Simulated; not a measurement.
## Co started on a Mg site in rocksalt MgO, 64 atoms, charge 0

Method: DFT, PBEsol, PAW, plane waves.

Command:

```sh
dft run in.yaml --threads 8 --pin off --max-ram 118750MiB --runs-dir r --events-out ev --progress --plain --backend cuda --devices 0, --max-vram 170GiB
```

The input less its lattice and atoms (starting moments on atoms near the defect: 1 μB in all):

```yaml
crystal:
  symmetry: { detect: false }
kpoints:
  mp_grid: { grid: [1, 1, 1], shift: [0.25, 0.25, 0.25] }
hamiltonian:
  xc: pbesol
magnetization:
  spin_polarized: true
  initial_magnetization: 1
  spin_locking: { lock_magnetization: hard }
scf:
  occupations: { method: fermi_dirac, width: 0.01 }
relax:
  f_tol: 0.03
  max_steps: 80
  escape_saddle: false
  adjacent_minimum: "off"
output:
  forces: true
  eigenvalues: true
  populations: true
```

Start:

```
O Mg Co
1.0
     8.42881    0.00000    0.00000
     0.00000    8.42881    0.00000
     0.00000    0.00000    8.42881
O Mg Co
32 31 1
Direct
  0.25323 0.99846 0.00309
  0.25016 0.00138 0.50071
  0.24896 0.49614 0.99824
  0.25231 0.50193 0.50198
  0.75218 0.99989 0.99608
  0.74759 0.00018 0.49582
  0.74891 0.49815 0.99535
  0.74791 0.49852 0.50213
  0.99705 0.25563 0.00068
  0.00007 0.25335 0.49946
  0.99888 0.74916 0.00021
  0.99866 0.74944 0.50076
  0.50014 0.25263 0.00395
  0.50094 0.24989 0.49970
  0.50293 0.75204 0.00072
  0.49843 0.75198 0.50092
  0.00152 0.99900 0.24832
  0.00191 0.99753 0.74962
  0.99967 0.49666 0.25167
  0.00052 0.50431 0.74784
  0.49643 0.00362 0.25091
  0.49740 0.00045 0.75189
  0.50060 0.49545 0.24752
  0.50237 0.50322 0.75199
  0.25309 0.25055 0.25167
  0.24912 0.25220 0.74871
  0.25002 0.74999 0.25025
  0.24985 0.74918 0.74660
  0.74825 0.25447 0.25065
  0.75038 0.25099 0.74726
  0.74924 0.75186 0.24949
  0.74860 0.74984 0.74533
  0.00694 0.99908 0.99928
  0.99854 0.99700 0.50004
  0.99962 0.50226 0.00292
  0.99851 0.49877 0.50175
  0.50306 0.00120 0.99998
  0.49838 0.00102 0.49971
  0.49648 0.49976 0.00427
  0.25205 0.24956 0.00464
  0.24725 0.25344 0.50117
  0.24692 0.74728 0.00554
  0.25012 0.75247 0.49977
  0.75276 0.24551 0.99975
  0.75106 0.25581 0.49479
  0.74688 0.75182 0.99954
  0.74839 0.74876 0.49699
  0.25440 0.00159 0.25188
  0.25166 0.99929 0.75150
  0.25048 0.49975 0.25418
  0.25075 0.49665 0.75052
  0.75126 0.99871 0.25280
  0.74946 0.00458 0.74645
  0.75005 0.49565 0.24839
  0.75172 0.50239 0.75111
  0.00912 0.24992 0.24951
  0.00134 0.25324 0.75253
  0.99920 0.75307 0.24927
  0.00212 0.75141 0.75206
  0.49558 0.25264 0.25136
  0.50209 0.24691 0.74996
  0.50369 0.74567 0.24646
  0.49804 0.74720 0.74851
  0.49990 0.49814 0.49783
```

Steps:

```
 step  energy less the first (eV)  largest force component (eV/Å)
start                       0.000                           0.812
    1                      -0.300                           0.417
    2                      -0.450                           0.204
    3                      -0.476                           0.083
    4                      -0.479                           0.012
```

A structure on the way, about -0.30 eV from the start:

```xyz
64
Lattice="8.4288 0.0000 0.0000 0.0000 8.4288 0.0000 0.0000 0.0000 8.4288" Properties=species:S:1:pos:R:3 pbc="T T T"
O     2.0982    0.0090    0.0068
O     2.1165    8.4276    4.2059
O     2.1123    4.2096    8.4163
O     2.1394    4.2130    4.2168
O     6.3122    0.0095    8.4219
O     6.3207    8.4275    4.2022
O     6.3297    4.2152    8.4087
O     6.2927    4.2027    4.2268
O     8.4145    2.1308    0.0019
O     0.0051    2.1343    4.2087
O     0.0034    6.3090    0.0013
O     8.4262    6.3229    4.2091
O     4.2109    2.1145    0.0129
O     4.2192    2.1049    4.2075
O     4.2373    6.3278    0.0168
O     4.2104    6.3391    4.2207
O     0.0063    0.0003    2.1020
O     0.0154    8.4087    6.3259
O     0.0029    4.2023    2.1143
O     8.4271    4.2304    6.3003
O     4.1915    0.0242    2.1079
O     4.1998    0.0148    6.3292
O     4.2186    4.1958    2.0763
O     4.2198    4.2372    6.3382
O     2.1156    2.1129    2.1076
O     2.0981    2.1270    6.3068
O     2.1057    6.3166    2.1027
O     2.1094    6.3251    6.3033
O     6.3104    2.1328    2.1234
O     6.3240    2.0978    6.3156
O     6.3154    6.3332    2.1168
O     6.3173    6.3154    6.3066
Mg    0.0184    8.4160    8.4281
Mg    0.0020    8.4128    4.2236
Mg    0.0056    4.2198    0.0133
Mg    8.4181    4.2134    4.2221
Mg    4.2116    0.0012    8.4259
Mg    4.2149    0.0070    4.2055
Mg    4.2082    4.2031    0.0154
Mg    2.1234    2.1229    0.0160
Mg    2.0980    2.1190    4.2198
Mg    2.0969    6.3206    0.0316
Mg    2.1209    6.3245    4.2139
Mg    6.3388    2.0894    0.0121
Mg    6.3230    2.1444    4.1898
Mg    6.3051    6.3404    0.0035
Mg    6.3101    6.3089    4.2147
Mg    2.1396    0.0056    2.1099
Mg    2.1210    0.0006    6.3172
Mg    2.1170    4.2171    2.1337
Mg    2.1157    4.2003    6.3178
Mg    6.3250    8.4253    2.1426
Mg    6.3216    0.0167    6.3138
Mg    6.3213    4.1785    2.0995
Mg    6.3169    4.2237    6.3357
Mg    0.0461    2.1142    2.1027
Mg    0.0067    2.1203    6.3363
Mg    8.4236    6.3470    2.1019
Mg    0.0154    6.3224    6.3287
Mg    4.1863    2.1299    2.1109
Mg    4.2278    2.1027    6.3091
Mg    4.2366    6.2979    2.0966
Mg    4.2071    6.2996    6.3118
Co    4.2148    4.2045    4.2037
```

End:

```
O Mg Co
1.0
     8.42881    0.00000    0.00000
     0.00000    8.42881    0.00000
     0.00000    0.00000    8.42881
O Mg Co
32 31 1
Cartesian
  2.1068 0.0025 0.0007
  2.1053 0.0031 4.2149
  2.1023 4.2169 0.0011
  2.1856 4.2175 4.2157
  6.3263 0.0021 0.0004
  6.3270 0.0024 4.2147
  6.3299 4.2168 0.0009
  6.2478 4.2160 4.2136
  0.0023 2.1120 0.0006
  0.0023 2.1288 4.2146
  0.0019 6.3223 0.0003
  0.0019 6.3050 4.2148
  4.2162 2.1076 0.0002
  4.2166 2.0902 4.2148
  4.2156 6.3266 0.0003
  4.2157 6.3450 4.2143
  0.0019 0.0025 2.1106
  0.0015 0.0029 6.3188
  0.0024 4.2166 2.1275
  0.0020 4.2164 6.3021
  4.2166 0.0023 2.1091
  4.2164 0.0026 6.3203
  4.2166 4.2175 2.0731
  4.2157 4.2167 6.3565
  2.1102 2.1136 2.1113
  2.1102 2.1127 6.3187
  2.1099 6.3213 2.1112
  2.1098 6.3212 6.3186
  6.3228 2.1128 2.1109
  6.3226 2.1134 6.3183
  6.3229 6.3208 2.1111
  6.3224 6.3210 6.3181
  0.0024 0.0025 0.0006
  0.0022 0.0025 4.2152
  0.0023 4.2167 0.0014
  0.0013 4.2170 4.2147
  4.2164 0.0024 0.0007
  4.2168 0.0025 4.2147
  4.2165 4.2164 0.0006
  2.1114 2.1101 0.0005
  2.1299 2.1135 4.2154
  2.1121 6.3234 0.0006
  2.1295 6.3201 4.2151
  6.3214 2.1101 0.0012
  6.3034 2.1131 4.2148
  6.3216 6.3233 0.0002
  6.3024 6.3193 4.2153
  2.1119 0.0018 2.1087
  2.1117 0.0025 6.3219
  2.1310 4.2173 2.1110
  2.1305 4.2171 6.3200
  6.3211 0.0030 2.1081
  6.3214 0.0016 6.3211
  6.3023 4.2168 2.1096
  6.3021 4.2164 6.3204
  0.0024 2.1118 2.1103
  0.0021 2.1121 6.3199
  0.0021 6.3213 2.1106
  0.0017 6.3214 6.3198
  4.2169 2.1210 2.1169
  4.2165 2.1218 6.3129
  4.2163 6.3126 2.1170
  4.2162 6.3121 6.3129
  4.2164 4.2163 4.2147
```

The run converged.

Time: 9.2 s of wall time on one NVIDIA GB200 with 8 processor threads, on a host shared with other runs; peak host memory 2 GiB.

(1) How much energy did the relaxation gain, and which atom moved most?

The moment started at 1 μB and ended at 1.0 μB; no other spin state is shown. The one k point has no symmetry partners, which can distort the end along one axis.

## Answers

(1) 0.48 eV in 4 steps, from a start with small random displacements; atom 56 (Mg) moved 0.07 Å, the median atom 0.03 Å (drift of the whole cell removed).
